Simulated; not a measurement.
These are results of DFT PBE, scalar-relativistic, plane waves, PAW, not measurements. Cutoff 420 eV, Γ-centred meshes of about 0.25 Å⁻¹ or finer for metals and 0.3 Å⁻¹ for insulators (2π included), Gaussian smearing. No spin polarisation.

Temperature and zero-point effects are left out.

Two forms of Mg₂Zn₃O were relaxed alike.

A. Space group P4/nmm (No. 129), tetragonal, a = 2.999 Å, c = 19.403 Å. Mg on its first site has 1 O at 2.39 Å, 4 Zn at 2.86 Å, 4 Mg at 3.00 Å and 4 Mg at 3.20 Å; Mg on its second site has 5 O at 2.12–2.16 Å and 12 Mg at 3.00–3.20 Å; around Zn on its first site lie 4 Zn at 2.69 Å, 4 Mg at 2.86 Å, 4 Zn at 3.00 Å and 1 Zn at 3.43 Å; around Zn on its second site lie 8 Zn at 2.69–2.76 Å, 4 Zn at 3.00 Å and 1 Zn at 3.52 Å; around O lie 5 Mg at 2.12–2.16 Å and 1 Mg at 2.39 Å; 1 more site not described.

B. Space group P6_3/mmc (No. 194), hexagonal, a = 3.008 Å, c = 22.527 Å. Mg is surrounded by 3 O at 2.15 Å, 3 Zn at 2.86 Å and 9 Mg at 3.01–3.08 Å; around Zn on a site of symmetry 3m lie 3 Zn at 2.71 Å, 3 Mg at 2.86 Å and 6 Zn at 3.01 Å; around Zn on a site of symmetry -6m2 lie 6 Zn at 2.71 Å and 6 Zn at 3.01 Å; O has 6 Mg at 2.15 Å.

Task: Which form is favoured at zero pressure, and by what margin per atom?

Result: A is lower, by 26 meV/atom. A has space group P4/nmm (No. 129), 14.5 Å³/atom and no gap on its mesh; B has space group P6_3/mmc (No. 194), 14.7 Å³/atom and no gap. Both come from trial cells of a structure search, whose lowest cell (P-3m1, 14.7 Å³/atom) lies 13 meV/atom below the lower of the two.

For metals, differences of a few meV/atom aren't resolved. Trial moments fell under 0.15 μB along the way in P4/nmm and P6_3/mmc; another start might hold them. With atoms moved at random, A ended within 5 meV/atom of its own energy, in a cell of lower symmetry. Other cells relaxed within their symmetry can be saddle points. Some structure types and database cells were kept out of the candidates from the start, so a known form may be missing.

Wall times, where recorded: PBE single point (4 runs, 12 atoms), 11 to 20 s each; PBE cell relaxation (3 runs, 6 to 12 atoms), 42 s to 1.9 min each. They ran on one thread of Intel Xeon 6975P-C (Granite Rapids). Launch command: `dft run input.yaml --threads 1 --pin off --max-ram 2560MiB --backend cpu --events-out ev --progress --plain --runs-dir out`. The times give a sense of scale, and aren't a controlled comparison. The hosts were shared with other jobs. The program was a development build.
